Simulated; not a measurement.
Level of theory: DFT PBE, scalar-relativistic, plane waves, PAW. Cutoff 420 eV, Γ-centred meshes of about 0.25 Å⁻¹ or finer for metals and 0.3 Å⁻¹ for insulators (2π included), Gaussian smearing. No spin polarisation.

Structures of Zn4Te3O, relaxed with PBE:

A.

```cif
data_structure
_symmetry_space_group_name_H-M 'Pmm2'
_symmetry_Int_Tables_number 25
_cell_length_a 4.1551
_cell_length_b 8.4150
_cell_length_c 5.5540
_cell_angle_alpha 90.000
_cell_angle_beta 90.000
_cell_angle_gamma 90.000
_cell_volume 194.20
loop_
_atom_site_label
_atom_site_type_symbol
_atom_site_symmetry_multiplicity
_atom_site_Wyckoff_symbol
_atom_site_fract_x
_atom_site_fract_y
_atom_site_fract_z
_atom_site_occupancy
Zn1 Zn 2 g 0.00000 0.30436 0.95951 1
Zn2 Zn 1 c 0.50000 0.00000 0.47599 1
Zn3 Zn 1 d 0.50000 0.50000 0.58349 1
Te1 Te 2 h 0.50000 0.27245 0.25176 1
Te2 Te 1 a 0.00000 0.00000 0.76206 1
O1 O 1 b 0.00000 0.50000 0.75592 1
```

B.

```cif
data_structure
_symmetry_space_group_name_H-M 'P-4m2'
_symmetry_Int_Tables_number 115
_cell_length_a 4.1468
_cell_length_b 4.1468
_cell_length_c 11.1707
_cell_angle_alpha 90.000
_cell_angle_beta 90.000
_cell_angle_gamma 90.000
_cell_volume 192.09
loop_
_atom_site_label
_atom_site_type_symbol
_atom_site_symmetry_multiplicity
_atom_site_Wyckoff_symbol
_atom_site_fract_x
_atom_site_fract_y
_atom_site_fract_z
_atom_site_occupancy
Zn1 Zn 2 g 0.00000 0.50000 0.06380 1
Zn2 Zn 2 g 0.50000 0.00000 0.35457 1
Te1 Te 2 f 0.50000 0.50000 0.21034 1
Te2 Te 1 d 0.00000 0.00000 0.50000 1
O1 O 1 a 0.00000 0.00000 0.00000 1
```

C.

```cif
data_structure
_symmetry_space_group_name_H-M 'I-42m'
_symmetry_Int_Tables_number 121
_cell_length_a 5.8278
_cell_length_b 5.8278
_cell_length_c 11.2952
_cell_angle_alpha 90.000
_cell_angle_beta 90.000
_cell_angle_gamma 90.000
_cell_volume 383.62
loop_
_atom_site_label
_atom_site_type_symbol
_atom_site_symmetry_multiplicity
_atom_site_Wyckoff_symbol
_atom_site_fract_x
_atom_site_fract_y
_atom_site_fract_z
_atom_site_occupancy
Zn1 Zn 8 i 0.29900 0.29900 0.39298 1
Te1 Te 2 b 0.50000 0.50000 0.00000 1
Te2 Te 4 d 0.50000 0.00000 0.25000 1
O1 O 2 a 0.00000 0.00000 0.00000 1
```

With PBE the energies per atom relative to A are: B +26 meV, C −39 meV.

**Question.** What do the differences become with r2SCAN (500 eV) at these PBE geometries?

**Answer.** The order stays C < A < B.

```
cell  group  coarse PBE screen (meV/atom, to 10)  PBE, fine mesh (meV/atom)  r2SCAN at the PBE cell (meV/atom)  r2SCAN pressure (GPa)  gap PBE (eV)  gap r2SCAN (eV)
   A   Pmm2                                    0                          0                                  0                   -2.0          0.00             0.00
   B  P-4m2                                   50                         26                                 23                   -2.0          0.51             1.01
   C  I-42m                                  -60                        -39                                -47                   -2.0          0.31             0.72
```

Energies count from A, gaps are read on the mesh, and pressure is positive in compression.

These runs have no spin–orbit coupling, which can matter for Te. Kohn–Sham gaps at this level usually fall short of measured ones. The missing spin–orbit coupling can work the other way here. The zero gap of Pmm2 may come from the functional, which often closes small gaps. Small gaps are read on the mesh alone, and bands can cross between its points. With atoms moved at random, A (by 42 meV/atom) and B (by 15 meV/atom) fell into a lower structure. C had no clear such test and can be a saddle point.

Wall time of the runs with 8 atoms in the input, where recorded: r2SCAN single point (3 runs), 46 s to 1.8 min each; PBE cell relaxation (3 runs), 91 s to 4.6 min each. They ran on one thread of Intel Xeon 6975P-C (Granite Rapids). Launch command: `dft run input.yaml --threads 1 --pin off --max-ram 2560MiB --backend cpu --events-out ev --progress --plain --runs-dir out`. Each time covers all that its run computed. The hosts were shared, so the times are rough. The program was a development build.
